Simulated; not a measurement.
Suppose GeSb2O takes space group Cmmm (No. 65), with Ge on 2b; Sb on 4j; O on 2d.

Method: DFT PBE, scalar-relativistic, plane waves, PAW. Cutoff 420 eV, Γ-centred mesh, Gaussian smearing, no spin polarisation.

Energies over the elements count from the elements' standard structures at the same level (O₂ as a molecule), with no fitted energy shifts.

Problem. Give the relaxed lattice parameters and positions.

Solution.

Space group Cmmm (No. 65). a = 6.317 Å, b = 7.675 Å, c = 4.419 Å, α = 90.00°, β = 90.00°, γ = 90.00°
| atom | site | symmetry | x | y | z |
| --- | --- | --- | --- | --- | --- |
| Ge | 2b | mmm | 0.5000 | 0.0000 | 0.0000 |
| Sb | 4j | m2m | 0.5000 | 0.2385 | 0.5000 |
| O | 2d | mmm | 0.0000 | 0.0000 | 0.5000 |

Ge has 4 Sb at 2.87 Å; Sb has 1 O at 2.01 Å and 2 Ge at 2.87 Å; O has 2 Sb at 2.01 Å. Another local minimum with the same sites may exist.

Problem. Where does its energy lie, and is it a metal?

Solution. The energy over the elements is +0.01 eV/atom and the gap on the 10×10×12 mesh of the 4-atom cell is 0 eV (a metal). The formation energy is too near zero to say whether this cell lies below the elements.

The last run used Gaussian smearing of 0.10 eV. The k mesh leaves some 4 meV/atom of noise in the energy of each metallic cell. Spin–orbit coupling, which can matter for Sb, is left out. Symmetry constrained the relaxation, so the result can be a saddle point. Another cell of GeSb2O relaxed alike, in Amm2, lies 208 meV/atom lower, so this cell isn't the stable form at this level.

Wall-clock times with 4 atoms in the input, where recorded: PBE single point, 3.3 s; PBE cell relaxation (3 runs), 52 s to 8.5 min each. They ran on one thread of Intel Xeon at 2.7 GHz. Launch command: `dft run input.yaml --threads 1 --pin off --max-ram 2560MiB --backend cpu --events-out ev --progress --plain --runs-dir out`. Each time covers all that its run computed. The hosts were shared, so the times are rough. The program was a development build.
